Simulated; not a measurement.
# ThNF (PbFCl type): other levels of theory at one geometry

One table from this session's results is given with a row withheld; the runs are named, their logs left out.

Computed with an electronic-structure code (DFT at several levels, plane waves, PAW, unless a step's input says otherwise).

## The starting structure

Symmetry: P4/nmm, No. 129, tetragonal system. Conventional cell: a = 4.066 Å, b = 4.066 Å, c = 6.052 Å, α = 90.00°, β = 90.00°, γ = 90.00°. Th (site symmetry 4mm) has 4 N at 2.34 Å and 1 F at 2.41 Å as nearest neighbours. N (site symmetry -4m2) has 4 Th at 2.34 Å as nearest neighbours. F (site symmetry 4mm) has 1 Th at 2.41 Å as nearest neighbours.

As a file:

```
Th N F
1.0
     4.06590    0.00000    0.00000
     0.00000    4.06590    0.00000
     0.00000    0.00000    6.05206
Th N F
2 2 2
Direct
  0.50000 0.00000 0.19124
  0.00000 0.50000 0.80876
  0.00000 0.00000 0.00000
  0.50000 0.50000 0.00000
  0.50000 0.00000 0.58901
  0.00000 0.50000 0.41099
```

An earlier run at PBE left this cell at 16.675 Å³/atom and 0.03 GPa (6×6×4 mesh), gap on the mesh 2.52 eV.

Levels to run: PBE+SOC; r²SCAN; PBEsol; LDA; HSE06. Hardware: 4 threads of an x86-64 CPU, shared host.

The first run:

input.yaml

```yaml
crystal:
  lattice:
    - [4.0658981121, 0.0, 0.0]
    - [0.0, 4.0658981121, 0.0]
    - [0.0, 0.0, 6.0520563149]
  atoms:
    - { symbol: Th, position: [0.5, 0.0, 0.1912384556] }
    - { symbol: Th, position: [0.0, 0.5, 0.8087615444] }
    - { symbol: "N", position: [0.0, 0.0, 0.0] }
    - { symbol: "N", position: [0.5, 0.5, 0.0] }
    - { symbol: F, position: [0.5, 0.0, 0.5890121567] }
    - { symbol: F, position: [0.0, 0.5, 0.4109878433] }
basis:
  ecutwfc: 420
  ecutrho_ratio: 4
kpoints:
  mp_grid: { grid: [6, 6, 4] }
hamiltonian:
  xc: pbe
scf:
  occupations: { method: gaussian, width: 0.05 }
output:
  forces: true
  stress: true
  eigenvalues: true
  populations: true
  hubbard: { sites: [{ species: Th, l: f }] }
  dos: { projected: true, de: 0.02 }
magnetization:
  noncollinear: true
  spin_orbit: true
```

Among the steps run: PBE+SOC; r²SCAN; PBEsol; LDA; HSE06.

One table of the session follows, with a row left open; its other results are not shown here.

| level | gap on the mesh (eV) | pressure (GPa) |
| --- | --- | --- |
| PBE | 2.52 | 0.0 |
| LDA | 2.26 | -7.4 |
| PBEsol | 2.39 | -4.3 |
| PBE+SOC | 2.49 | -0.3 |
| r²SCAN | ? | ? |
| HSE06 | 3.69 | -2.5 |

Estimate the missing values for r²SCAN.

The run gave: gap on the mesh (eV): 2.88; pressure (GPa): -1.4. In the column «gap on the mesh (eV)» it lies between PBE (2.52) and HSE06 (3.69).

The pressure runs from -7.4 GPa (LDA) to 0.0 GPa (PBE); a negative pressure means that level wants a smaller cell, a positive one a larger cell. The gap is widest with HSE06 (3.69 eV) and narrowest with LDA (2.26 eV). Total energies of different levels have different zeros and can't be compared.

Caveats from the session: Warnings in the runs' records: stress exchange threshold loose, stress scf threshold loose.

Wall time of the runs with 6 atoms in the input: LDA single point, 2 s; PBEsol single point, 2.7 s; r2SCAN single point, 5.2 s; PBE single point with spin-orbit coupling, 15 s; PBE single point, 20 s; HSE06 single point, 44 s. They ran on 4 threads (processor not recorded). The times give a sense of scale, and aren't a controlled comparison. The program was a development build.
